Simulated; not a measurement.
All numbers below come from an electronic-structure code, DFT PBE, scalar-relativistic, plane waves, PAW. Cutoff 420 eV, Γ-centred meshes of about 0.25 Å⁻¹ or finer for metals and 0.3 Å⁻¹ for insulators (2π included), Gaussian smearing. Collinear spin where magnetic atoms keep a moment. Cell and atoms relax within the symmetry of the start, first on a coarse mesh.

One candidate of a structure search for Ba2RuO4 was built on the sites of a database cell of Na2H4Pt (I4/mmm), with a guessed size and parallel starting moments:

```xyz
7
Lattice="-2.9511 2.9511 3.8079 2.9511 -2.9511 3.8079 2.9511 2.9511 -3.8079" Properties=species:S:1:pos:R:3 pbc="T T T"
Ba    0.0000    2.9511    1.9039
Ba    2.9511    0.0000    1.9039
Ru    0.0000    0.0000    0.0000
O     1.2631    1.2631    0.0000
O     1.6880   -1.6880    3.8079
O     1.6880    1.6880    3.8079
O    -1.6880    1.6880    3.8079
```

Question: Where does the relaxation end?

Answer: It goes from I4/mmm at 18.9 Å³/atom to I4/mmm at 19.3 Å³/atom, with ferromagnetic moments up to 0.9 μB. Conventional cell: a = 6.084 Å, c = 7.307 Å. Around Ba lie 8 O at 2.83 Å and 4 Ru at 3.55 Å; around Ru lie 4 O at 1.89 Å and 8 Ba at 3.55 Å; O is surrounded by 1 Ru at 1.89 Å, 2 O at 2.67 Å and 4 Ba at 2.83 Å.

```
CELL_PARAMETERS angstrom
-3.04211 3.04211 3.65370
3.04211 -3.04211 3.65370
3.04211 3.04211 -3.65370
ATOMIC_POSITIONS crystal
Ba 0.75000 0.25000 0.50000
Ba 0.25000 0.75000 0.50000
Ru 0.00000 0.00000 0.00000
O 0.21964 0.21964 0.43928
O 0.21964 0.78036 0.00000
O 0.78036 0.78036 0.56072
O 0.78036 0.21964 0.00000
```

Question: Compare it with the best structure found for Ba2RuO4 at this level.

Answer: It lies 100 meV/atom above the lowest cell, which is no proven ground state. That cell is of the K2NiF4 type. Space group I4/mmm (No. 139), tetragonal, a = 3.998 Å, c = 13.519 Å. Ba is surrounded by 9 O at 2.71–2.83 Å and 4 Ru at 3.44 Å; Ru is surrounded by 6 O at 2.00–2.08 Å and 8 Ba at 3.44 Å; O on a site of symmetry mmm is surrounded by 2 Ru at 2.00 Å and 4 Ba at 2.80 Å; O on a site of symmetry 4mm has 1 Ru at 2.08 Å and 5 Ba at 2.71–2.83 Å. Counting O atoms around Ba and Ru (those within 1.25 times the shortest such distance or 1.15 times the sum of covalent radii), the guess's end has Ba 8, Ru 4 and the lowest cell has Ba 9, Ru 6. The lowest cell has 15.4 Å³/atom and no gap on its mesh; the guess's end has none either.

Another magnetic order may lie lower. The guess's end is held by its symmetry and can be a saddle point. Some types were kept out of the candidates beforehand, so the set may lack a known form.

Run times: 3 of the runs behind this (PBE cell relaxation; inputs of 7 atoms) took 15 s to 5.6 min of wall time each, on one thread of Intel Xeon 6975P-C (Granite Rapids). Launch command: `dft run input.yaml --threads 1 --pin off --max-ram 2560MiB --backend cpu --events-out ev --progress --plain --runs-dir out`. The hosts were shared with other jobs. The program was a development build.
